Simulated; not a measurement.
# Structures of Tl$_{3}$Ru: which is lowest?

Plane-wave DFT with scalar-relativistic PAW potentials, cutoff 420 eV, Γ-centred meshes chosen by cell and gap, Gaussian smearing with energies taken to zero width. Every cell was relaxed (cell and atoms) in a run of its own, within the symmetry of its start. Functional: PBE.

Relaxed structures (starts from databases or built by putting these elements on another compound's sites):
A. Pm-3n, 8 atoms in the computed cell, a = 5.679 Å; sites (symmetry × multiplicity) Tl -4m.2 × 6, Ru m-3. × 2; start: built
B. Pm-3m, 4 atoms in the computed cell, a = 4.531 Å; sites (symmetry × multiplicity) Tl 4/mm.m × 3, Ru m-3m × 1; start: built
C. Fm-3m, 4 atoms in the computed cell, a = 7.233 Å; sites (symmetry × multiplicity) Tl -43m × 8 + m-3m × 4, Ru m-3m × 4; start: built

Problem. Rank them by energy. Could pressure change the order?

Solution.
| structure | group | E − E(lowest) (meV/atom) | V (Å³/atom) | gap on mesh (eV) |
| --- | --- | --- | --- | --- |
| A | Pm-3n | 0.0 | 22.89 | 0.00 |
| C | Fm-3m | 38 | 23.65 | 0.00 |
| B | Pm-3m | 76 | 23.25 | 0.00 |

A is lowest, 38 meV/atom under C. The lowest is also the densest of these, so pressure wouldn't bring one of the others in at first order. Other structures may lie lower than all of these, and vibrations aren't counted.

Spin-orbit coupling is left out, which matters for the bands of heavy elements. For Tl, Pb and Bi spin-orbit coupling shifts energies too.

Time and hardware: 3 timed runs behind this (PBE cell relaxation; inputs of 4 to 8 atoms) took 46 s to 1.7 min of wall time each, on one thread of Arm Neoverse V1. Launch command: `dft run input.yaml --threads 1 --pin off --max-ram 2560MiB --backend cpu --events-out ev --progress --plain --runs-dir out`. The hosts were shared with other jobs. The program was a development build.
